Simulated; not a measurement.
GaAs built on the wurtzite prototype, relaxed with r2SCAN: 5 runs in a plane-wave code, each a construction of maximally localised Wannier functions. The symmetry is P6_3mc (No. 186, hexagonal); conventional cell a = 3.994 Å, c = 6.585 Å, 22.75 Å³ an atom. Ga is surrounded by 4 As at 2.45–2.46 Å; As is surrounded by 4 Ga at 2.45–2.46 Å. (Calculated; spin-unpolarised; the phase may be known or hypothetical.)

```xyz
4
Lattice="3.9944 0.0000 0.0000 -1.9972 3.4592 0.0000 0.0000 0.0000 6.5846" Properties=species:S:1:pos:R:3 pbc="T T T"
Ga    0.0000    2.3062    0.0039
Ga    1.9972    1.1531    3.2962
As    0.0000    2.3062    2.4653
As    1.9972    1.1531    5.7576
```

Windows count from the top of the filled bands; a dash means that no such window was set (without an outer window there is no disentanglement).

```csv
functional,SCF mesh,trial orbitals,functions,mesh,window (eV),frozen (eV),Ω total (Å²),Ω invariant (Å²),largest spread (Å²),least projectability
PBE,6×6×4,"As s, As p",8,6×6×2,–,–,16.71,15.22,2.10,0.69
PBE,6×6×4,"As s, As p",8,6×6×4,–,–,17.64,16.40,2.32,0.69
PBE,6×6×4,As p,6,6×6×4,–,–,20.85,19.58,3.62,0.54
r2SCAN,6×6×4,"As s, As p",8,6×6×4,–,–,17.05,15.85,2.23,0.71
HSE06,6×6×4,"As s, As p",8,6×6×4,–,–,16.47,15.31,2.15,0.72
```

For As s, As p with PBE the spread goes 16.71 Å² (6×6×2), 17.64 Å² (6×6×4).

Spin-orbit coupling is left out.

Time and hardware: 5 timed runs behind this (inputs of 4 atoms) took 5.2 s to 6 min of wall time each (median 6.4 s), on 4 threads of AMD EPYC 7R13 (Zen 3). Launch command: `dft run input.yaml --threads 4 --pin off --max-ram 3686MiB --backend cpu --events-out ev --progress --plain --runs-dir out`. The hosts were shared, and the program was a development build.
